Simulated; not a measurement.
**Strain and the gap of ZrS2 (1T monolayer)**

ZrS2 (1T monolayer), relaxed with r2SCAN. In-plane lattice: a = 3.693 Å, b = 3.693 Å, γ = 120.0°; thickness between the outer nuclei 2.87 Å. Zr is surrounded by 6 S at 2.57 Å; S is surrounded by 3 Zr at 2.57 Å.

The axes x, y and z are those of this cell:
```yaml
crystal:
  lattice:
    - [3.69273, 0.00000, 0.00000]
    - [-1.84637, 3.19800, 0.00000]
    - [0.00000, 0.00000, 30.43694]
  atoms:
    - { symbol: Zr, position: [0.00000, 0.00000, 0.29569] }
    - { symbol: S, position: [0.33333, 0.66667, 0.34284] }
    - { symbol: S, position: [0.66667, 0.33333, 0.24854] }
```
Periodic in the plane only; c spans the vacuum.

Unstrained: With PBE the valence top lies at Γ and the conduction bottom at M, 1.253 eV higher; the smallest vertical gap, at Γ, is 1.698 eV. r2SCAN gives an indirect gap of 1.586 eV, from Γ to M; the least direct gap is 2.034 eV at Γ. With HSE06 the valence top lies at Γ and the conduction bottom at M, 2.075 eV higher; the smallest vertical gap, at Γ, is 2.608 eV. Meshes: PBE 12×12×1, r2SCAN 12×12×1, HSE06 6×6×1. Strains are changes of length per length. After each strain the atoms were relaxed again with r2SCAN within the symmetry that the strain leaves, so tilts or polar shifts that break it weren't tested; points keep the names that they have in the unstrained zone. (Calculated; spin-unpolarised; the phase may be known or hypothetical.)

Changes of the least gap in eV (an overlap counts as a negative gap):

| strain | area change (%) | space group | PBE | r2SCAN | HSE06 | energy rise, r2SCAN (meV/atom) |
| --- | --- | --- | --- | --- | --- | --- |
| uniaxial -4.0 % along x | -4.0 | – | -0.411 | -0.435 | -0.463 | 17.3 |
| in-plane biaxial +0.5 % | +1.0 | – | +0.054 | +0.057 | +0.062 | 0.6 |
| in-plane biaxial +3.0 % | +6.1 | – | +0.296 | +0.308 | +0.337 | 20.3 |
| uniaxial -0.5 % along y | -0.5 | – | -0.043 | -0.045 | -0.048 | 0.2 |

Uniaxial -4.0 % along x, other directions held. HSE06: the gap goes from 2.075 to 1.612 eV (-0.463 eV); the M points, equivalent before, split by 92 meV, and the conduction bottom lies at those like (0, 1/2, 0); with r2SCAN the top three valence levels at Γ, grouped 2+1 from the top over 747 meV, become 1+1+1 over 1109 meV. Stress change with r2SCAN, compression positive: xx +3.68, yy +0.67 N/m.

In-plane biaxial +0.5 %. HSE06: the gap goes from 2.075 to 2.137 eV (+0.062 eV); with r2SCAN the top three valence levels at Γ, grouped 2+1 from the top over 747 meV, become 2+1 over 693 meV. Stress change with r2SCAN, compression positive: xx -0.47, yy -0.47 N/m. For HSE06, dE_g/d ln A = 6.2 eV over this step.

In-plane biaxial +3.0 %. HSE06: the gap goes from 2.075 to 2.412 eV (+0.337 eV); with r2SCAN the top three valence levels at Γ, grouped 2+1 from the top over 747 meV, become 2+1 over 451 meV. Stress change with r2SCAN, compression positive: xx -2.58, yy -2.58 N/m. For HSE06, dE_g/d ln A = 5.7 eV over this step.

Uniaxial -0.5 % along y, other directions held. HSE06: the gap goes from 2.075 to 2.027 eV (-0.048 eV); with r2SCAN the top three valence levels at Γ, grouped 2+1 from the top over 747 meV, become 1+1+1 over 788 meV. Stress change with r2SCAN, compression positive: xx +0.08, yy +0.42 N/m.

The meshes of the hybrids are coarse, so their gaps aren't converged to the digits shown.

For some runs the program warns that the potential is rough where the density is thin, which bears on empty states near the vacuum.

The splittings at Γ are without spin-orbit coupling, which regroups them where it is of like size.

Wall times with 3 atoms in the input: PBE single point (5 runs), 3.4 to 6.3 s each; r2SCAN single point (5 runs), 8.2 to 14 s each; HSE06 single point (5 runs), 2 to 4.7 min each. They ran on 4 threads of AMD EPYC 7R43 (Zen 3). Launch command: `dft run input.yaml --threads 4 --pin off --max-ram 5529MiB --backend cpu --events-out ev --progress --plain --runs-dir out`. Each time covers all that its run computed. The hosts were shared, so the times are rough. The program was a development build.
